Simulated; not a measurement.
Level of theory: DFT PBE, scalar-relativistic, plane waves, PAW. All cells share a 420 eV cutoff and Γ-centred k meshes spaced about 0.3 Å⁻¹ or finer (0.25 for metals, 2π included). No spin polarisation.

All energies are static (0 K, no zero-point motion).

Two relaxed structures of ZrTe₃Pd:

A. Space group P2_1/m (No. 11), monoclinic, a = 6.253 Å, b = 3.992 Å, c = 10.986 Å, β = 104.9°. Around Zr lie 6 Te at 2.96–3.03 Å, 1 Pd at 2.98 Å and 2 Te at 3.27–3.37 Å; Te on its first site is surrounded by 2 Pd at 2.69 Å, 2 Zr at 3.03 Å and 2 Te at 3.11–3.15 Å; around Te on its second site lie 1 Pd at 2.73 Å, 2 Zr at 3.00 Å, 2 Pd at 3.04 Å and 2 Te at 3.11–3.15 Å; around Te on its third site lie 2 Zr at 2.96 Å and 2 Zr at 3.27–3.37 Å; Pd has 3 Te at 2.69–2.73 Å, 2 Pd at 2.79 Å, 1 Zr at 2.98 Å and 2 Te at 3.04 Å.

B. Space group R-3 (No. 148), trigonal, a = 7.088 Å, c = 19.001 Å. Zr is surrounded by 6 Te at 2.87–2.92 Å and 1 Pd at 3.19 Å; Te is surrounded by 2 Pd at 2.77–2.81 Å and 2 Zr at 2.87–2.92 Å; Pd is surrounded by 6 Te at 2.77–2.81 Å and 1 Zr at 3.19 Å.

Question: Which would you expect to be lower, and how large is the difference?

Answer: A is lower, by 59 meV/atom. A has space group P2_1/m (No. 11), 26.5 Å³/atom and no gap on its mesh; B has Zr and Pd ordered on corundum sites, space group R-3 (No. 148), 27.6 Å³/atom and no gap. Counting Te atoms around Pd and Zr (those within 1.25 times the shortest such distance or 1.15 times the sum of covalent radii; a plus sign parts nearer from farther groups), A has Zr 8, Pd 3+2 and B has Zr 6, Pd 6. The denser one is the lower, and pressure would at first widen the difference. Both come from trial cells of a structure search.

These runs have no spin–orbit coupling, which can matter for Te. Trial moments fell under 0.15 μB along the way in P2_1/m and R-3; another start might hold them. With atoms moved at random, A came back. B had no clear such test and can be a saddle point.

Wall-clock times, where recorded: PBE single point (2 runs, 10 atoms), 40 to 97 s each on one thread; PBE cell relaxation (2 runs, 10 atoms), 5.1 to 18 min each on one thread; PBE phonon run, 45 min on 3 threads. They ran on Intel Xeon at 2.7 GHz. Launch command of the longest: `dft run input.yaml --threads 3 --pin off --max-ram 7680MiB --backend cpu --events-out ev --progress --plain --runs-dir out`. Each time covers all that its run computed. The hosts were shared, and the program was a development build.
